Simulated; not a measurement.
These are results of an electronic-structure code, DFT PBE, scalar-relativistic, plane waves, PAW, not measurements. All cells share a 420 eV cutoff and Γ-centred k meshes spaced about 0.3 Å⁻¹ or finer (0.25 for metals, 2π included). Collinear spin in cells that started with moments and kept them past the coarse steps, no spin elsewhere.

These are static total energies at zero pressure. All come from trial cells, and lower structures may exist.

Question: These unrelaxed guesses for TiSn2Te4 are each relaxed within their symmetry. Order them by the energy at which they end, lowest first.
A.

```xyz
7
Lattice="2.0500 1.1836 13.6667 -2.0500 1.1836 13.6667 0.0000 -2.3671 13.6667" Properties=species:S:1:pos:R:3 pbc="T T T"
Ti    0.0000    0.0000    0.0000
Sn    0.0000    0.0000   17.4660
Sn    0.0000    0.0000   23.5340
Te    0.0000    0.0000    5.4735
Te    0.0000    0.0000   35.5265
Te    0.0000    0.0000   11.9310
Te    0.0000    0.0000   29.0690
```

B.

```xyz
14
Lattice="7.4600 0.0000 0.0000 0.0000 12.5800 0.0000 0.0000 0.0000 4.2350" Properties=species:S:1:pos:R:3 pbc="T T T"
Ti    3.7300    6.2900    0.0000
Ti    0.0000    0.0000    0.0000
Sn    6.9751    8.5368    2.1175
Sn    0.4849    4.0432    2.1175
Sn    4.2149    2.2468    2.1175
Sn    3.2451   10.3332    2.1175
Te    4.6782    8.6538    0.0000
Te    2.7818    3.9262    0.0000
Te    5.5167    5.7352    2.1175
Te    1.9433    6.8448    2.1175
Te    0.9482   10.2162    0.0000
Te    6.5118    2.3638    0.0000
Te    1.7867    0.5548    2.1175
Te    5.6733   12.0252    2.1175
```

C.

```xyz
7
Lattice="4.3569 -6.0395 0.0000 4.3569 6.0395 0.0000 0.0000 0.0000 4.1255" Properties=species:S:1:pos:R:3 pbc="T T T"
Ti    0.0000    0.0000    0.0000
Sn    2.1785   -3.0197    2.0627
Sn    2.1785    3.0197    2.0627
Te    4.3569    3.2722    0.0000
Te    4.3569   -3.2722    0.0000
Te    1.8938    0.0000    2.0627
Te    6.8201    0.0000    2.0627
```

Answer: C (ends in Cmmm, 0 meV/atom), A (ends in R-3m, 11 meV/atom), B (ends in Pbam, 23 meV/atom).

The k mesh leaves some 4 meV/atom of noise in the energy of each metallic cell. No dispersion correction is applied, so the spacing and binding between layers, chains or molecules are poorly described (R-3m, Pbam), and this can change margins and order among such cells. These runs have no spin–orbit coupling, which can matter for Te. A magnetic state wasn't ruled out in cells without spin, among them Pbam. Another magnetic order may lie lower. Cells relaxed within their symmetry can be saddle points. Some types were kept out of the candidates beforehand, so the set may lack a known form.

Cost: 6 of the runs behind this (PBE cell relaxation; inputs of 7 to 14 atoms) took 59 s to 14 min of wall time each (median 5.3 min), on 1 to 4 threads of AMD EPYC 7R43 (Zen 3). Launch command of the longest: `dft run input.yaml --threads 4 --pin off --max-ram 10240MiB --backend cpu --events-out ev --progress --plain --runs-dir out`. The hosts were shared, so the times are rough. The program was a development build.
